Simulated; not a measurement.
## How an unstable NaTa structure lowers its energy

Computed with DFT PBE, scalar-relativistic, plane waves, PAW. Settings: cutoff 420 eV, Γ-centred meshes no coarser than 0.19 Å⁻¹ for metals and 0.3 Å⁻¹ for insulators (2π included), Gaussian smearing.

The start was the CuAu (L1_0) type (P4/mmm, No. 123), relaxed within its symmetry. A cell of 8 atoms (4 times the primitive one) was then disturbed at random, relaxed without symmetry and relaxed once more on a fine mesh. The k mesh leaves about 4 meV/atom of noise in metals. Spin–orbit coupling is left out.

Before:

Space group P4/mmm (No. 123). a = 2.720 Å, b = 2.720 Å, c = 5.840 Å, α = 90.00°, β = 90.00°, γ = 90.00°
```json
{"atom": "Na", "site": "1d", "symmetry": "4/mmm", "x": "0.5000", "y": "0.5000", "z": "0.5000"}
{"atom": "Ta", "site": "1a", "symmetry": "4/mmm", "x": "0.0000", "y": "0.0000", "z": "0.0000"}
```

After:

Space group Amm2 (No. 38). a = 5.962 Å, b = 2.708 Å, c = 5.250 Å, α = 90.00°, β = 90.00°, γ = 90.00°
```
atom site symmetry x y z
  Na    2a mm2  0.0000  0.0000  0.0201
  Ta    2b mm2  0.5000  0.5000  0.2298
```

Q: Is this a distortion of the same structure or a reconstruction, and what lowers the energy?

A: A reconstruction, from P4/mmm (No. 123) to Amm2 (No. 38). Each Na has on average 6 Na contacts in place of 4, longer on average (2.72 → 2.87 Å); each Na has on average 6 Ta contacts in place of 8, shorter on average (3.50 → 3.42 Å); each Ta has on average 6 Ta contacts in place of 4, longer on average (2.72 → 2.87 Å).

Q: What does it gain?

A: 204 meV/atom, with the volume going from 21.61 to 21.19 Å³/atom. Against the elements the energy goes from 0.95 to 0.75 eV/atom, so the compound stays hypothetical.

Cost: 4 runs of about 12 core-minutes in all, on Intel Xeon Platinum 8259CL (Skylake/Cascade Lake) (shared hosts).